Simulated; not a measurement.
input.yaml

```yaml
crystal:
  lattice:
    - [9.383205845, -1.0e-10, 0.0]
    - [-4.6916029225, 8.1260946308, 0.0]
    - [0.0, 0.0, 5.6463708349]
  atoms:
    - { symbol: Hg, position: [0.0, 0.0, 0.0] }
    - { symbol: Hg, position: [0.3333333333, 0.6666666667, 0.5] }
    - { symbol: Hg, position: [0.6666666667, 0.3333333333, 0.5] }
hamiltonian:
  xc: blyp
  pseudopotentials:
    kind: paw
    paw:
      Hg: "pseudopotentials/Hg.paw"
basis:
  ecutwfc: 420
  fft_grid_basis: typed
kpoints:
  mp_grid: { grid: [5, 5, 8], shift: [0, 0, 0] }
magnetization:
  spin_polarized: false
scf:
  occupations: { method: fermi_dirac, width: 0.1 }
```

Output

```
Engine: dft, aarch64-unknown-linux-gnu
Pseudopotentials: kind: paw
Pseudopotential: Hg, paw, valence charge 20, recommended cutoff 420 eV (normal) 
Functional definition: BLYP
  parameter beta = 0.0042
  parameter a = 0.04918
  parameter b = 0.132
  parameter c = 0.2533
  parameter d = 0.349
  exchange = b88_x(beta = beta)
  correlation = lyp_c(a = a, b = b, c = c, d = d)
Crystal: 3 atoms, lattice volume = 430.529 Å³
Basis set: ecut = 420 eV, 8443 PW (Γ), exchange–correlation on 128×128×80 points (8 copies of the dense FFT grid, shifted against one another)
Bands: 35, of which v1, the nominal top of the filled ones, is band 30 counted from 1 (29 counted from 0)
Symmetry: 24 space group operations
Space group: P6/mmm (ITA 191), of the structure as read, at distance tolerance 7.6e-5 Å
k-points: 25 of 200
Non-local potential: Hg, projectors of the file, l = 0: 3, l = 1: 2, l = 2: 2, l = 3: 1
PAW form: soft (Blöchl's): semilocal exchange-correlation on the pseudo side does not see the compensation charge
PAW frozen core: Hg, regenerated for the run's functional, and the local potential with it (the file was generated under x = pbe(κ = 0.804, μ = 0.2195149727645171), c = pbe(β = 0.06672455060314922))
PAW one-centre angular grid: Hg, 590 points (default); XC on 64 Gauss nodes
Initial density: superposition of atomic densities (neutral atoms: chi_scale 0, normalization atom), corrected by the library's trained network
Initial wavefunctions: pseudopotential atomic-orbital guess
Functional: x = b88, c = lyp
SCF iter   1: F=—  HF=-41523.524995 eV  |F-HF|=—  |Δ(HF+E_count)|=         —  Δρ=2.26e-3  dr2=3.12e-2  ethr=1.77e-3  ⟨swp⟩=5.6  Hψ=3219  notcnv=0
SCF iter   2: F=—  HF=-41523.514850 eV  |F-HF|=—  |Δ(HF+E_count)|=   1.01e-2  Δρ=5.16e-4  dr2=1.36e-3  ethr=5.20e-5  ⟨swp⟩=2.0  Hψ=1529  notcnv=0
SCF iter   3: F=—  HF=-41523.514267 eV  |F-HF|=—  |Δ(HF+E_count)|=   5.83e-4  Δρ=2.20e-4  dr2=2.21e-4  ethr=2.26e-6  ⟨swp⟩=3.0  Hψ=1550  notcnv=0
SCF iter   4: F=—  HF=-41523.514168 eV  |F-HF|=—  |Δ(HF+E_count)|=   9.91e-5  Δρ=4.05e-5  dr2=7.44e-6  ethr=3.68e-7  ⟨swp⟩=2.0  Hψ=1325  notcnv=0
SCF iter   5: F=—  HF=-41523.514315 eV  |F-HF|=—  |Δ(HF+E_count)|=   1.47e-4  Δρ=1.05e-5  dr2=5.09e-7  ethr=1.24e-8  ⟨swp⟩=2.0  Hψ=1325  notcnv=0
SCF iter   6: F=-41523.514314 eV  HF=-41523.514314 eV  |F-HF|=6.09e-8  |Δ(HF+E_count)|=   6.65e-8  Δρ=4.01e-6  dr2=6.67e-8  ethr=1.67e-10  ⟨swp⟩=3.0  Hψ=2175  notcnv=0
SCF 1 converged in 6 iterations: F = -41523.514314 eV  dr2 = 6.67e-8
SCF converged after 6 iterations
Free energy (F): -41523.514314 eV
Harris-Foulkes:  -41523.514314 eV  (|F-HF|=6.09e-8)
Internal energy: -41523.514314 eV  (E = F + TS)
E sigma→0 (E₀):  -41523.514314 eV
Fermi energy:    -1.080658 eV
--- Per-component energies (eV) ---
  E_band       = -2045.562869
  E_kinetic    = 1815.069961
  E_local      = -14446.535318  (includes V_loc(G=0)·N_el)
  E_nonlocal   = 209.521859
  E_hartree    = 6238.156387
  E_xc         = -651.576358
  E_vxc        = -771.396018  (∫ρ·V_xc dr)
  E_paw        = -29929.712460  (= ΣΔE_a)
  E_vpaw       = -1328.545512  (= ΣTr[D̂ρ^β])
  E_aug_tail   = 0.002675  (compensation charges beyond the density's cutoff)
  E_ewald      = -4758.891689
  E_core_change = 0.450628  (= ΣΔE_core)
  E_smearing   = -0.000000  (= −TS)
  E_closure    = -0.000000  (closes the sum)
  Σ components = -41523.514314   (vs F -41523.514314, Δ=0.00e0)
```

The run behind this (3 atoms in its input) took 6.1 s of wall time on 2 threads of Arm Neoverse V1. The host was shared, so the time is rough. The program was a development build.
